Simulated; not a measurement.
Level of theory: DFT PBE, scalar-relativistic, plane waves, PAW. All cells share a 420 eV cutoff and Γ-centred k meshes spaced at most about 0.3 Å⁻¹ (about 0.25 or finer for metals, 2π included). No spin polarisation in the final relaxations.

These are static total energies at zero pressure. All come from trial cells, and lower structures may exist.

Question: Order these relaxed structures of Hf3GeW by energy, lowest first, with the energy over the lowest of them.
A.

```cif
data_structure
_symmetry_space_group_name_H-M 'P4/mbm'
_symmetry_Int_Tables_number 127
_cell_length_a 6.8872
_cell_length_b 6.8872
_cell_length_c 5.0224
_cell_angle_alpha 90.000
_cell_angle_beta 90.000
_cell_angle_gamma 90.000
_cell_volume 238.23
loop_
_atom_site_label
_atom_site_type_symbol
_atom_site_symmetry_multiplicity
_atom_site_Wyckoff_symbol
_atom_site_fract_x
_atom_site_fract_y
_atom_site_fract_z
_atom_site_occupancy
Hf1 Hf 4 h 0.15191 0.65191 0.50000 1
Hf2 Hf 2 a 0.00000 0.00000 0.00000 1
Ge1 Ge 2 d 0.00000 0.50000 0.00000 1
W1 W 2 b 0.00000 0.00000 0.50000 1
```

B.

```cif
data_structure
_symmetry_space_group_name_H-M 'P-6m2'
_symmetry_Int_Tables_number 187
_cell_length_a 4.4036
_cell_length_b 4.4036
_cell_length_c 6.6143
_cell_angle_alpha 90.000
_cell_angle_beta 90.000
_cell_angle_gamma 120.000
_cell_volume 111.08
loop_
_atom_site_label
_atom_site_type_symbol
_atom_site_symmetry_multiplicity
_atom_site_Wyckoff_symbol
_atom_site_fract_x
_atom_site_fract_y
_atom_site_fract_z
_atom_site_occupancy
Hf1 Hf 2 i 0.66667 0.33333 0.26497 1
Hf2 Hf 1 a 0.00000 0.00000 0.00000 1
Ge1 Ge 1 b 0.00000 0.00000 0.50000 1
W1 W 1 c 0.33333 0.66667 0.00000 1
```

C.

```cif
data_structure
_symmetry_space_group_name_H-M 'Pm-3m'
_symmetry_Int_Tables_number 221
_cell_length_a 4.8637
_cell_length_b 4.8637
_cell_length_c 4.8637
_cell_angle_alpha 90.000
_cell_angle_beta 90.000
_cell_angle_gamma 90.000
_cell_volume 115.05
loop_
_atom_site_label
_atom_site_type_symbol
_atom_site_symmetry_multiplicity
_atom_site_Wyckoff_symbol
_atom_site_fract_x
_atom_site_fract_y
_atom_site_fract_z
_atom_site_occupancy
Hf1 Hf 3 c 0.50000 0.50000 0.00000 1
Ge1 Ge 1 b 0.50000 0.50000 0.50000 1
W1 W 1 a 0.00000 0.00000 0.00000 1
```

D.

```cif
data_structure
_symmetry_space_group_name_H-M 'Pm-3m'
_symmetry_Int_Tables_number 221
_cell_length_a 5.0519
_cell_length_b 5.0519
_cell_length_c 5.0519
_cell_angle_alpha 90.000
_cell_angle_beta 90.000
_cell_angle_gamma 90.000
_cell_volume 128.93
loop_
_atom_site_label
_atom_site_type_symbol
_atom_site_symmetry_multiplicity
_atom_site_Wyckoff_symbol
_atom_site_fract_x
_atom_site_fract_y
_atom_site_fract_z
_atom_site_occupancy
Hf1 Hf 3 c 0.50000 0.50000 0.00000 1
Ge1 Ge 1 a 0.00000 0.00000 0.00000 1
W1 W 1 b 0.50000 0.50000 0.50000 1
```

Answer: B (0 meV/atom), A (260 meV/atom), C (522 meV/atom), D (634 meV/atom). Forms: B P-6m2; A P4/mbm; C antiperovskite type, Pm-3m; D antiperovskite type, Pm-3m. Counting Hf or W atoms around Ge (for each partner element, those within 1.25 times its shortest distance or 1.15 times the sum of covalent radii, where it is the nearest in units of that sum or under 1.3; a plus sign parts groups by distance over the sum of covalent radii; the shortest distance is added where it exceeds 1.18 times the sum of covalent radii): B has Ge 8; A has Ge 4+4; C has Ge 6; D has Ge 12 from 3.6 Å. Even the lowest lies +0.36 eV/atom against the elements.

Spin–orbit coupling, which can matter for Hf and W, is left out. A magnetic state wasn't ruled out in cells without spin, among them Pm-3m at 25.8 Å³/atom. Cells relaxed within their symmetry can be saddle points. Some candidate types were left out of the draw beforehand, so a known form may be missing.

Cost: 4 of the runs behind this (PBE cell relaxation; inputs of 5 to 10 atoms) needed 2.3 to 16 min of wall time each, on one thread of Arm Neoverse N1. Launch command: `dft run input.yaml --threads 1 --pin off --max-ram 2560MiB --backend cpu --events-out ev --progress --plain --runs-dir out`. The hosts were shared, and the program was a development build.
